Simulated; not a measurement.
# Ta₂AlN₃ polymorphs, one row open

Theory: DFT PBE, scalar-relativistic, plane waves, PAW. All cells share a 420 eV cutoff and Γ-centred k meshes spaced at most about 0.3 Å⁻¹ (about 0.25 or finer for metals, 2π included). No spin polarisation.

These are static total energies at zero pressure. Rows are sorted by volume; energies count from the lowest form computed. Coordination counts N atoms around Al and Ta (those within 1.25 times the shortest such distance or 1.15 times the sum of covalent radii; the shortest distance is added where it is long for a bond).

| row | form | source | atoms | coordination | V (Å³/atom) | gap on mesh (eV) | ΔE (meV/atom) |
| --- | --- | --- | --- | --- | --- | --- | --- |
| 1 | P-3m1 | invented | 6 | Ta 6, Al 6 | 10.1 | 0 | 21 |
| 2 | P2_1/m | invented | 12 | Ta 6, Al 6 | 10.1 | 0 | 2 |
| 3 | P-6m2 | invented | 6 | Ta 6, Al 6 | 10.4 | 0 | 0 |
| 4 | P-62m | invented | 6 | Ta 6, Al 6 | 10.5 | 0 | 160 |
| 5 | P-62m | invented | 6 | Ta 6, Al 3 | 11.1 | 0 | 39 |
| 6 | P6/mmm | invented | 6 | Ta 6, Al 6 from 2.7 Å | 12.2 | 0 | ? |

The cell of row 6:

```cif
data_structure
_symmetry_space_group_name_H-M 'P6/mmm'
_symmetry_Int_Tables_number 191
_cell_length_a 5.4603
_cell_length_b 5.4603
_cell_length_c 2.8390
_cell_angle_alpha 90.000
_cell_angle_beta 90.000
_cell_angle_gamma 120.000
_cell_volume 73.31
loop_
_atom_site_label
_atom_site_type_symbol
_atom_site_symmetry_multiplicity
_atom_site_Wyckoff_symbol
_atom_site_fract_x
_atom_site_fract_y
_atom_site_fract_z
_atom_site_occupancy
Ta1 Ta 2 d 0.33333 0.66667 0.50000 1
Al1 Al 1 a 0.00000 0.00000 0.00000 1
N1 N 3 f 0.50000 0.00000 0.00000 1
```

Task: Estimate the missing energy, and say where the row ranks.

Result: 298 meV/atom, which puts it above row 4, the highest in the table. Counting N atoms around Al and Ta, row 6 has Ta 6, Al 6 from 2.7 Å and the lowest form (row 3) has Ta 6, Al 6.

An observed structure of this formula, if there is one, may be missing.

Spin–orbit coupling, which can matter for Ta, is left out. Cells relaxed within their symmetry can be saddle points. Some structure types and database cells were kept out of the candidates from the start, so a known form may be missing.
